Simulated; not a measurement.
This is a relaxation of cell and atoms with the program on Zr2Se3S3 placed in the structure of Zr2Zn3Ga3 (space group No. 47); the level of theory is PBEsol. The starting cell was estimated from covalent radii.

```yaml
crystal:
  lattice:
    - [4.54071844, 0.0, 0.0]
    - [0.0, 4.58426391, 0.0]
    - [0.0, 0.0, 9.28333372]
  atoms:
    - { symbol: Zr, position: [0.0, 0.0, 0.75427051] }
    - { symbol: Zr, position: [0.0, 0.0, 0.24572949] }
    - { symbol: Se, position: [0.5, 0.0, 0.5] }
    - { symbol: Se, position: [0.0, 0.5, 0.0] }
    - { symbol: Se, position: [0.0, 0.5, 0.5] }
    - { symbol: S, position: [0.5, 0.5, 0.74132457] }
    - { symbol: S, position: [0.5, 0.5, 0.25867543] }
    - { symbol: S, position: [0.5, 0.0, 0.0] }
kpoints:
  mp_grid: { grid: [6, 6, 2] }
hamiltonian:
  xc: pbesol
scf:
  occupations: { method: fermi_dirac, width: 0.03 }
relax:
  f_tol: 0.01
  cell: {}
  max_steps: 120
```

The trajectory has 17 recorded frames, each with fractional positions and then forces in eV/Å along x, y and z. Some frames, the last among them, repeat a geometry solved again on a basis re-selected at its cell; pressure is positive in compression.

Step 1: energy 0.0 meV/atom from step 1, largest force component 0.380 eV/Å, pressure -16.30 GPa; a = 4.541 Å, b = 4.584 Å, c = 9.283 Å, α = 90.00°, β = 90.00°, γ = 90.00°
```
Zr 0.0000 0.0000 0.7543     0.000   0.000   0.380
Zr 0.0000 0.0000 0.2457     0.000   0.000  -0.380
Se 0.5000 0.0000 0.5000     0.000   0.000   0.000
Se 0.0000 0.5000 0.0000     0.000   0.000   0.000
Se 0.0000 0.5000 0.5000     0.000   0.000   0.000
S  0.5000 0.5000 0.7413     0.000   0.000  -0.015
S  0.5000 0.5000 0.2587     0.000   0.000   0.015
S  0.5000 0.0000 0.0000     0.000   0.000   0.000
```

Step 2: energy -282.4 meV/atom from step 1, largest force component 0.450 eV/Å, pressure -11.94 GPa; a = 4.318 Å, b = 4.382 Å, c = 8.924 Å, α = 90.00°, β = 90.00°, γ = 90.00°
```
Zr 0.0000 0.0000 0.7575     0.000   0.000   0.450
Zr 0.0000 0.0000 0.2425     0.000   0.000  -0.450
Se 0.5000 0.0000 0.5000     0.000   0.000   0.000
Se 0.0000 0.5000 0.0000     0.000   0.000   0.000
Se 0.0000 0.5000 0.5000     0.000   0.000   0.000
S  0.5000 0.5000 0.7414     0.000   0.000  -0.009
S  0.5000 0.5000 0.2586     0.000   0.000   0.009
S  0.5000 0.0000 0.0000     0.000   0.000   0.000
```

Step 3: energy -425.6 meV/atom from step 1, largest force component 0.555 eV/Å, pressure -4.47 GPa; a = 4.094 Å, b = 4.218 Å, c = 8.697 Å, α = 90.00°, β = 90.00°, γ = 90.00°
```
Zr 0.0000 0.0000 0.7636     0.000   0.000   0.555
Zr 0.0000 0.0000 0.2364     0.000   0.000  -0.555
Se 0.5000 0.0000 0.5000     0.000   0.000   0.000
Se 0.0000 0.5000 0.0000     0.000   0.000   0.000
Se 0.0000 0.5000 0.5000     0.000   0.000   0.000
S  0.5000 0.5000 0.7415     0.000   0.000   0.032
S  0.5000 0.5000 0.2585     0.000   0.000  -0.032
S  0.5000 0.0000 0.0000     0.000   0.000   0.000
```

Step 4: energy -492.4 meV/atom from step 1, largest force component 0.253 eV/Å, pressure +1.44 GPa; a = 3.876 Å, b = 4.129 Å, c = 8.823 Å, α = 90.00°, β = 90.00°, γ = 90.00°
```
Zr 0.0000 0.0000 0.7745     0.000   0.000   0.132
Zr 0.0000 0.0000 0.2255     0.000   0.000  -0.132
Se 0.5000 0.0000 0.5000     0.000   0.000   0.000
Se 0.0000 0.5000 0.0000     0.000   0.000   0.000
Se 0.0000 0.5000 0.5000     0.000   0.000   0.000
S  0.5000 0.5000 0.7420     0.000   0.000   0.253
S  0.5000 0.5000 0.2580     0.000   0.000  -0.253
S  0.5000 0.0000 0.0000     0.000   0.000   0.000
```

Step 5: energy -591.5 meV/atom from step 1, largest force component 0.410 eV/Å, pressure +4.35 GPa; a = 3.653 Å, b = 4.073 Å, c = 9.244 Å, α = 90.00°, β = 90.00°, γ = 90.00°
```
Zr 0.0000 0.0000 0.7806     0.000   0.000  -0.378
Zr 0.0000 0.0000 0.2194     0.000   0.000   0.378
Se 0.5000 0.0000 0.5000     0.000   0.000   0.000
Se 0.0000 0.5000 0.0000     0.000   0.000   0.000
Se 0.0000 0.5000 0.5000     0.000   0.000   0.000
S  0.5000 0.5000 0.7447     0.000   0.000   0.410
S  0.5000 0.5000 0.2553     0.000   0.000  -0.410
S  0.5000 0.0000 0.0000     0.000   0.000   0.000
```

**Question.** Estimate where the relaxation ends.

**Answer.**
Step 6: energy -676.5 meV/atom from step 1, largest force component 0.691 eV/Å, pressure +7.13 GPa; a = 3.470 Å, b = 4.010 Å, c = 9.696 Å, α = 90.00°, β = 90.00°, γ = 90.00°
```
Zr 0.0000 0.0000 0.7824     0.000   0.000  -0.691
Zr 0.0000 0.0000 0.2176     0.000   0.000   0.691
Se 0.5000 0.0000 0.5000     0.000   0.000   0.000
Se 0.0000 0.5000 0.0000     0.000   0.000   0.000
Se 0.0000 0.5000 0.5000     0.000   0.000   0.000
S  0.5000 0.5000 0.7479     0.000   0.000   0.092
S  0.5000 0.5000 0.2521     0.000   0.000  -0.092
S  0.5000 0.0000 0.0000     0.000   0.000   0.000
```

Step 7: energy -740.3 meV/atom from step 1, largest force component 0.212 eV/Å, pressure +4.05 GPa; a = 3.454 Å, b = 3.968 Å, c = 10.147 Å, α = 90.00°, β = 90.00°, γ = 90.00°
```
Zr 0.0000 0.0000 0.7740     0.000   0.000  -0.068
Zr 0.0000 0.0000 0.2260     0.000   0.000   0.068
Se 0.5000 0.0000 0.5000     0.000   0.000   0.000
Se 0.0000 0.5000 0.0000     0.000   0.000   0.000
Se 0.0000 0.5000 0.5000     0.000   0.000   0.000
S  0.5000 0.5000 0.7485     0.000   0.000   0.212
S  0.5000 0.5000 0.2515     0.000   0.000  -0.212
S  0.5000 0.0000 0.0000     0.000   0.000   0.000
```

Step 8: energy -767.5 meV/atom from step 1, largest force component 0.311 eV/Å, pressure -0.48 GPa; a = 3.567 Å, b = 3.894 Å, c = 10.553 Å, α = 90.00°, β = 90.00°, γ = 90.00°
```
Zr 0.0000 0.0000 0.7710     0.000   0.000  -0.032
Zr 0.0000 0.0000 0.2290     0.000   0.000   0.032
Se 0.5000 0.0000 0.5000     0.000   0.000   0.000
Se 0.0000 0.5000 0.0000     0.000   0.000   0.000
Se 0.0000 0.5000 0.5000     0.000   0.000   0.000
S  0.5000 0.5000 0.7582     0.000   0.000  -0.311
S  0.5000 0.5000 0.2418     0.000   0.000   0.311
S  0.5000 0.0000 0.0000     0.000   0.000   0.000
```

Step 9: energy -776.6 meV/atom from step 1, largest force component 0.204 eV/Å, pressure -0.10 GPa; a = 3.635 Å, b = 3.797 Å, c = 10.665 Å, α = 90.00°, β = 90.00°, γ = 90.00°
```
Zr 0.0000 0.0000 0.7721     0.000   0.000  -0.052
Zr 0.0000 0.0000 0.2279     0.000   0.000   0.052
Se 0.5000 0.0000 0.5000     0.000   0.000   0.000
Se 0.0000 0.5000 0.0000     0.000   0.000   0.000
Se 0.0000 0.5000 0.5000     0.000   0.000   0.000
S  0.5000 0.5000 0.7569     0.000   0.000  -0.204
S  0.5000 0.5000 0.2431     0.000   0.000   0.204
S  0.5000 0.0000 0.0000     0.000   0.000   0.000
```

Step 10: energy -783.6 meV/atom from step 1, largest force component 0.116 eV/Å, pressure +1.14 GPa; a = 3.655 Å, b = 3.691 Å, c = 10.948 Å, α = 90.00°, β = 90.00°, γ = 90.00°
```
Zr 0.0000 0.0000 0.7714     0.000   0.000   0.080
Zr 0.0000 0.0000 0.2286     0.000   0.000  -0.080
Se 0.5000 0.0000 0.5000     0.000   0.000   0.000
Se 0.0000 0.5000 0.0000     0.000   0.000   0.000
Se 0.0000 0.5000 0.5000     0.000   0.000   0.000
S  0.5000 0.5000 0.7557     0.000   0.000  -0.116
S  0.5000 0.5000 0.2443     0.000   0.000   0.116
S  0.5000 0.0000 0.0000     0.000   0.000   0.000
```

Step 11: energy -783.9 meV/atom from step 1, largest force component 0.085 eV/Å, pressure 0.00 GPa; a = 3.718 Å, b = 3.639 Å, c = 11.076 Å, α = 90.00°, β = 90.00°, γ = 90.00°
```
Zr 0.0000 0.0000 0.7747     0.000   0.000   0.022
Zr 0.0000 0.0000 0.2253     0.000   0.000  -0.022
Se 0.5000 0.0000 0.5000     0.000   0.000   0.000
Se 0.0000 0.5000 0.0000     0.000   0.000   0.000
Se 0.0000 0.5000 0.5000     0.000   0.000   0.000
S  0.5000 0.5000 0.7531     0.000   0.000   0.085
S  0.5000 0.5000 0.2469     0.000   0.000  -0.085
S  0.5000 0.0000 0.0000     0.000   0.000   0.000
```

Step 12: energy -785.0 meV/atom from step 1, largest force component 0.049 eV/Å, pressure -0.14 GPa; a = 3.681 Å, b = 3.692 Å, c = 11.000 Å, α = 90.00°, β = 90.00°, γ = 90.00°
```
Zr 0.0000 0.0000 0.7747     0.000   0.000  -0.011
Zr 0.0000 0.0000 0.2253     0.000   0.000   0.011
Se 0.5000 0.0000 0.5000     0.000   0.000   0.000
Se 0.0000 0.5000 0.0000     0.000   0.000   0.000
Se 0.0000 0.5000 0.5000     0.000   0.000   0.000
S  0.5000 0.5000 0.7537     0.000   0.000   0.049
S  0.5000 0.5000 0.2463     0.000   0.000  -0.049
S  0.5000 0.0000 0.0000     0.000   0.000   0.000
```

Step 13: energy -785.4 meV/atom from step 1, largest force component 0.018 eV/Å, pressure -0.04 GPa; a = 3.675 Å, b = 3.681 Å, c = 11.099 Å, α = 90.00°, β = 90.00°, γ = 90.00°
```
Zr 0.0000 0.0000 0.7765     0.000   0.000   0.018
Zr 0.0000 0.0000 0.2235     0.000   0.000  -0.018
Se 0.5000 0.0000 0.5000     0.000   0.000   0.000
Se 0.0000 0.5000 0.0000     0.000   0.000   0.000
Se 0.0000 0.5000 0.5000     0.000   0.000   0.000
S  0.5000 0.5000 0.7547     0.000   0.000   0.010
S  0.5000 0.5000 0.2453     0.000   0.000  -0.010
S  0.5000 0.0000 0.0000     0.000   0.000   0.000
```

Step 14: energy -785.4 meV/atom from step 1, largest force component 0.008 eV/Å, pressure +0.03 GPa; a = 3.674 Å, b = 3.681 Å, c = 11.097 Å, α = 90.00°, β = 90.00°, γ = 90.00°
```
Zr 0.0000 0.0000 0.7774     0.000   0.000  -0.008
Zr 0.0000 0.0000 0.2226     0.000   0.000   0.008
Se 0.5000 0.0000 0.5000     0.000   0.000   0.000
Se 0.0000 0.5000 0.0000     0.000   0.000   0.000
Se 0.0000 0.5000 0.5000     0.000   0.000   0.000
S  0.5000 0.5000 0.7549     0.000   0.000   0.002
S  0.5000 0.5000 0.2451     0.000   0.000  -0.002
S  0.5000 0.0000 0.0000     0.000   0.000   0.000
```

Step 15: energy -786.6 meV/atom from step 1, largest force component 0.007 eV/Å, pressure +0.14 GPa; a = 3.674 Å, b = 3.681 Å, c = 11.097 Å, α = 90.00°, β = 90.00°, γ = 90.00°
```
Zr 0.0000 0.0000 0.7774     0.000   0.000  -0.007
Zr 0.0000 0.0000 0.2226     0.000   0.000   0.007
Se 0.5000 0.0000 0.5000     0.000   0.000   0.000
Se 0.0000 0.5000 0.0000     0.000   0.000   0.000
Se 0.0000 0.5000 0.5000     0.000   0.000   0.000
S  0.5000 0.5000 0.7549     0.000   0.000   0.002
S  0.5000 0.5000 0.2451     0.000   0.000  -0.002
S  0.5000 0.0000 0.0000     0.000   0.000   0.000
```

Step 16: energy -786.6 meV/atom from step 1, largest force component 0.004 eV/Å, pressure -0.01 GPa; a = 3.674 Å, b = 3.678 Å, c = 11.151 Å, α = 90.00°, β = 90.00°, γ = 90.00°
```
Zr 0.0000 0.0000 0.7784     0.000   0.000  -0.002
Zr 0.0000 0.0000 0.2216     0.000   0.000   0.002
Se 0.5000 0.0000 0.5000     0.000   0.000   0.000
Se 0.0000 0.5000 0.0000     0.000   0.000   0.000
Se 0.0000 0.5000 0.5000     0.000   0.000   0.000
S  0.5000 0.5000 0.7550     0.000   0.000   0.004
S  0.5000 0.5000 0.2450     0.000   0.000  -0.004
S  0.5000 0.0000 0.0000     0.000   0.000   0.000
```

Step 17: energy -786.7 meV/atom from step 1, largest force component 0.004 eV/Å, pressure -0.01 GPa; a = 3.674 Å, b = 3.678 Å, c = 11.151 Å, α = 90.00°, β = 90.00°, γ = 90.00°
```
Zr 0.0000 0.0000 0.7784     0.000   0.000  -0.002
Zr 0.0000 0.0000 0.2216     0.000   0.000   0.002
Se 0.5000 0.0000 0.5000     0.000   0.000   0.000
Se 0.0000 0.5000 0.0000     0.000   0.000   0.000
Se 0.0000 0.5000 0.5000     0.000   0.000   0.000
S  0.5000 0.5000 0.7550     0.000   0.000   0.004
S  0.5000 0.5000 0.2450     0.000   0.000  -0.004
S  0.5000 0.0000 0.0000     0.000   0.000   0.000
```

The walk took 15 steps, besides SCFs solved again on a fresh basis, and changed the volume by -22.0 %. The last SCF, on a fresh basis, lies 787 meV an atom below the first. Final cell: it is orthorhombic, Pmmm (No. 47); a = 3.674 Å, b = 3.678 Å, c = 11.151 Å in the conventional setting, 18.83 Å³ an atom. Zr has 6 S at 2.61–3.08 Å and 2 Se at 3.08 Å; Se has 4 Se at 2.60 Å; Se has 4 S at 2.60 Å and 4 Zr at 3.08 Å; S has 4 Zr at 2.61 Å; S has 4 Se at 2.60 Å and 4 Zr at 3.08 Å.

Command: `dft run input.yaml --threads 4 --pin off --max-ram 4608MiB --backend cpu --events-out ev --progress --plain --runs-dir out`.

**Question.** It ran on 4 threads of Arm Neoverse V1 (shared host), load about 1.0 per core. About how long did it take, and what peak of host memory did it reach?

**Answer.** About 99 s, with a peak of 0.75 GiB.

Computed, not measured; no magnetism was allowed, and whether the structure is a known phase isn't checked.
